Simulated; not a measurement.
# HfHg$_{2}$: reading a single point

```
CELL_PARAMETERS angstrom
0.03731 4.09047 4.11632
4.21478 -0.03405 4.18767
4.22721 4.17425 -0.04648
ATOMIC_POSITIONS crystal
Hf 0.99096 0.00472 0.97857
Hf 0.25143 0.23504 0.24274
Hg 0.63313 0.60852 0.65788
Hg 0.14836 0.64351 0.54424
Hg 0.59353 0.66031 0.14788
Hg 0.59499 0.15275 0.60887
```

Single point with r2SCAN, no spin polarisation. Cutoff 500 eV, PAW datasets, 4×4×4 (shifted by 0.5, 0, 0.5 steps) k mesh, fermi-dirac filling (width 0.1 eV).

Q: Is there a gap?

A: It is a metal, with about 6.3 states/eV a cell as the mean within 0.25 eV of the Fermi level, mostly Hf d (82 %).

Q: What do density and ELF say about some of the short contacts?

A: Hg–Hg at 2.50 Å: least valence density 0.56 e/Å³ and ELF 0.22 there. Hf–Hg at 3.15 Å: least valence density 0.18 e/Å³ and ELF 0.17 there. Hf–Hf at 3.51 Å: least valence density 0.16 e/Å³ and ELF 0.58 there. Both are smooth PAW fields, read partly inside the augmentation spheres.

Q: Which atom feels the largest force, and which way?

A: The largest is on Hg5: 3.62 eV/Å, components (-2.01, 0.13, 3.01). It makes 174° with the line to a nearest neighbour, Hg4 at 2.50 Å, pointing away from it.

Q: What does the stress say?

A: The pressure is -6.7 GPa (compression positive), so with the atoms held at these fractions the cell would first shrink; the forces are large, so a full relaxation may end otherwise. The principal stresses -9.3, -7.8, -3.1 GPa differ, so its shape would change too.

Q: What is the formation energy?

A: 0.46 eV an atom against the elements' usual phases (free molecules for gases, crystals otherwise, with no correction for O₂ or N₂), so at this geometry it isn't bound against them. Relaxing would lower it.

Origin: a known structure type with other elements, at an estimated volume, so it need not be a known compound. Caveats: the k mesh is coarse if the cell is a metal; atoms or cell far from equilibrium.

The run behind this (6 atoms in its input) needed 72 s (wall time) on one thread (processor not recorded). The program was a development build.
